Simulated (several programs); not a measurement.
## WSTe (Janus 1T monolayer) from semi-empirical methods to plane-wave DFT

A free-standing Janus 1T monolayer of WSTe, relaxed with r2SCAN in the unnamed code, was computed with several methods. The sheet's in-plane cell has a = 3.345 Å, b = 3.345 Å (γ = 120.0°), and its outermost atoms lie 3.41 Å apart along the normal. W has 3 S at 2.41 Å and 3 Te at 2.76 Å; S has 3 W at 2.41 Å; Te has 3 W at 2.76 Å. The structure was generated, not taken from experiment, and needn't be the ground state; spin polarisation is off.

```
CELL_PARAMETERS angstrom
3.34483 0.00000 0.00000
-1.67241 2.89671 0.00000
0.00000 0.00000 30.74786
ATOMIC_POSITIONS crystal
W 0.00000 0.00000 0.29847
S 0.33333 0.66667 0.34532
Te 0.66667 0.33333 0.23432
```
Two periodic directions, a and b.

Gaps and times are for a single point on this cell. Times are rough, from shared hosts (Arm Neoverse V2), and each method has its own mesh and cell size. PM6 (MOPAC), PM7 (MOPAC), GFN1-xTB (tblite), GFN2-xTB (tblite) treat a cluster of cells at its zone centre, which samples few k points: where these miss a band edge, the gap comes out too large for that reason alone. Gaps from k meshes are read at a limited set of points (mesh, symmetry points, PBE's band edges), so each method's own least gap may be somewhat smaller. xTB and the PM methods were fitted mostly to molecules, and can miss a solid's gap by electronvolts. Minimal bases can be far off for gaps. Times of the plane-wave ladder aren't listed, since it ran on unlike processors and cards. GLLB-SC's gap includes the derivative discontinuity. d marks a direct gap, i an indirect one (no mark: not told apart).

| method | kind | gap (eV) | atoms computed | processor time |
| --- | --- | --- | --- | --- |
| GFN1-xTB (tblite) | tight binding | 0.53 | cluster | – |
| GFN2-xTB (tblite) | tight binding | 0 | cluster | – |
| light PBE (260 eV and a coarse mesh) | light plane-wave | 0.18 i | 3 | 4.8 s |
| PBE/single zeta (GPAW) | small basis | 0.12 i | 3 | – |
| PBE | semilocal | 0.19 i | 3 | – |
| PM7 (MOPAC) | semi-empirical | 5.35 | cluster | – |
| LDA | semilocal | 0.18 i | 3 | – |
| PM6 (MOPAC) | semi-empirical | 3.62 | cluster | – |
| r2SCAN | semilocal | 0.18 i | 3 | – |
| PBE+SOC | semilocal | 0.14 i | 3 | – |
| HSE06+SOC | hybrid | 0.16 i | 3 | – |
| GLLB-SC (GPAW) | model potential | 0.27 | 3 | – |
| r2SCAN0 | hybrid | 0.50 i | 3 | – |
| PBE0 | hybrid | 0.50 i | 3 | – |
| HSE06 | hybrid | 0.21 i | 3 | – |

Against HSE06 (0.21 eV) and with closed or daggered gaps left aside, the nearest gap at the points sampled is that of PBE (-0.02 eV) and the farthest that of PM7 (MOPAC) (+5.14 eV). HSE06 is only a yardstick of convenience, and nearness to it can be luck.

Only the rows marked +SOC include spin-orbit coupling.
